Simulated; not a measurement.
# Structures of BiSeBr: which is lowest?

Plane-wave DFT with scalar-relativistic PAW potentials, cutoff 420 eV, Γ-centred meshes chosen by cell and gap, Gaussian smearing with energies taken to zero width. Every cell was relaxed (cell and atoms) in a run of its own, within the symmetry of its start. Functional: PBE.

Relaxed structures (starts from databases or built by putting these elements on another compound's sites):
A. P4/nmm, 6 atoms in the computed cell, a = 4.566 Å, c = 7.907 Å; sites (symmetry × multiplicity) Bi 4mm × 2, Se 4mm × 2, Br -4m2 × 2; start: built
B. P4/nmm, 6 atoms in the computed cell, a = 5.663 Å, c = 6.440 Å; sites (symmetry × multiplicity) Bi 4mm × 2, Se -4m2 × 2, Br 4mm × 2; start: built

Question: Rank them by energy. Could pressure change the order?

Answer:
```csv
structure,group,E − E(lowest) (meV/atom),V (Å³/atom),gap on mesh (eV)
B,P4/nmm,0.0,34.42,0.76
A,P4/nmm,178,27.47,0.19
```

B is lowest, 178 meV/atom under A. A is denser by 6.95 Å³/atom, so pressure favours it: ΔE/ΔV, with ΔE in eV and 1 eV/Å³ = 160.2 GPa, gives about 4.1 GPa for equal enthalpy if both cells were rigid, a rough figure since the two compress differently. Without a dispersion term the weakly bound lowest cell is too large, so ΔV and this pressure are artefacts in part: a slight pressure closes the gap between layers first. Other structures may lie lower than all of these, and vibrations aren't counted.

Spin-orbit coupling is left out, which matters for the bands of heavy elements. For Tl, Pb and Bi spin-orbit coupling shifts energies too.

Of two timed runs behind this (PBE cell relaxation; inputs of 6 atoms), the shorter took 27 s of wall time and the longer 5.1 min, on one thread of Intel Xeon Platinum 8488C (Sapphire Rapids) or Intel Xeon at 2.5 GHz (Skylake/Cascade Lake). Launch command: `dft run input.yaml --threads 1 --pin off --max-ram 2560MiB --backend cpu --events-out ev --progress --plain --runs-dir out`. The hosts were shared, so the times are rough. The program was a development build.
